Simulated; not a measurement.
# Charge transition levels of C started on an In site in zincblende InP

Supercell of 64 atoms (a = 11.756 Å, b = 11.756 Å, c = 11.756 Å, α = 90.00°, β = 90.00°, γ = 90.00°), the single k point (¼, ¼, ¼) without its symmetry partners, the program with PAW and plane waves, without spin–orbit coupling. Each charge state was relaxed with PBEsol; where several starts ran, each row takes the lowest. The valence top and gap of the host come from its small cell on a dense mesh, with the band extrema sought between the mesh points, lined up by the mean potential. Energies hold the monopole and alignment terms (assumed dielectric constant 12.5) and put the Fermi level at the host's valence top.

PBEsol (host gap 0.57 eV):

| charge | energy less that of q = +1 (eV) | moment (μB) | nearest atoms to the placed atom or the middle of the vacant sites (Å) |
| --- | --- | --- | --- |
| +1 | 0.000 | 0 (no spin) | P 1.98, P 1.98, P 1.98, P 2.00 |
| 0 | 0.484 | 1.0 | P 1.99, P 2.00, P 2.00, P 2.00 |
| −1 | 1.217 | 0 (no spin) | P 2.00, P 2.00, P 2.00, P 2.00 |

(1) Where do the PBEsol transition levels lie? A level (q/q′) is [E(q′) − E(q)]/(q − q′).

A level within a few tenths of an eV of an edge may be shallow, or near the edge only because that functional's gap is too small. A cell of this size at one k point can't place a shallow carrier.

A level outside the gap means that one of its two charge states isn't stable for a Fermi level in the gap, in this cell.

Answers

(1) Among the charges computed, from the valence top: (+1/0) at 0.48 eV; (0/−1) at 0.73 eV, above the gap.

Carbon brings one valence electron more than the indium it replaces, so once its bonds to phosphorus are filled, one electron is left over. The calculated order of charge states fits this single-donor picture, with the positive state probably favoured over most of the gap. The (+1/0) level lies too near the conduction edge to separate a bound donor state from a conduction-like one.

The P neighbours sit much closer to carbon than they would to indium, yet still farther away than in an ordinary C–P single bond. Carbon's small size draws them in, while their bonds to the surrounding lattice resist, leaving the C–P contacts stretched. These distances grow only slightly as electrons are added, which suggests that the extra charge enters a spread-out state with weak C–P antibonding character. The neutral moment reflects the odd electron but doesn't show where it resides.

Whether carbon makes InP n-type also depends on its competition with the phosphorus site, where it would act as an acceptor, and these energies don't address that.

Wall times, where recorded: PBEsol single point (5 runs), 0.8 to 24 s each on 7 to 8 threads, plus one NVIDIA GB300 GPU for 3 of the runs; PBEsol relaxation (3 runs, 64 atoms), 11 to 16 s each on one NVIDIA GB300 GPU, with 8 threads. They ran on 7 to 8 threads of Arm Neoverse V2 (where recorded), plus one NVIDIA GB300 GPU for 6 of the runs. The times give a sense of scale, and aren't a controlled comparison. Some machines were shared with other jobs. The program was a development build.
